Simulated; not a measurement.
All cells: G0W0@PBE, full frequency by contour deformation, hard PAW set made for 700 eV, band sums completed; response cutoff 200 eV, empty bands to 110 eV before completion, primitive cells on a 4×4×4 mesh, no spin-orbit coupling. Band edges are those of the mesh. The build that completes the sums treats q → 0 its own way. The mesh is coarse, the sums aren't at the basis limit and many cells are compressed or hypothetical, so the values aren't those of the ambient crystals.

**Question.** Which cell has the G0W0 gap between the Kohn-Sham band edges equal to 1.89 eV?
A.
```yaml
crystal:
  lattice:
    - [1.35100, 0.78000, 4.56767]
    - [-1.35100, 0.78000, 4.56767]
    - [0.00000, -1.56000, 4.56767]
  atoms:
    - { symbol: Al, position: [0.00000, 0.00000, 0.00000] }
    - { symbol: Li, position: [0.50000, 0.50000, 0.50000] }
    - { symbol: O, position: [0.25000, 0.25000, 0.25000] }
    - { symbol: O, position: [0.75000, 0.75000, 0.75000] }
```
B.
```
Bi F
1.0
     0.00000    2.93000    2.93000
     2.93000    0.00000    2.93000
     2.93000    2.93000    0.00000
Bi F
1 3
Direct
  0.00000 0.00000 0.00000
  0.25000 0.25000 0.25000
  0.50000 0.50000 0.50000
  0.75000 0.75000 0.75000
```
C.
```
CELL_PARAMETERS angstrom
0.00000 2.47040 2.47040
2.47040 0.00000 2.47040
2.47040 2.47040 0.00000
ATOMIC_POSITIONS crystal
Zr 0.00000 0.00000 0.00000
O 0.25000 0.25000 0.25000
O 0.75000 0.75000 0.75000
```
D.
```xyz
3
Lattice="0.0000 2.4250 2.4250 2.4250 0.0000 2.4250 2.4250 2.4250 0.0000" Properties=species:S:1:pos:R:3 pbc="T T T"
Os    0.0000    0.0000    0.0000
O     1.2125    1.2125    1.2125
O     3.6375    3.6375    3.6375
```
E.
```
Ga N
1.0
     0.00000    2.23000    2.23000
     2.23000    0.00000    2.23000
     2.23000    2.23000    0.00000
Ga N
1 1
Direct
  0.00000 0.00000 0.00000
  0.25000 0.25000 0.25000
```

**Answer.** D. The others: BiF3 5.69 eV, LiAlO2 9.83 eV, GaN 3.24 eV, ZrO2 5.45 eV.

This ran on a trial build of the method. Model cells at fixed atoms, which needn't be the relaxed known crystals. OsO2: open d or f shells are treated without spin polarisation, so the state needn't be the lowest.
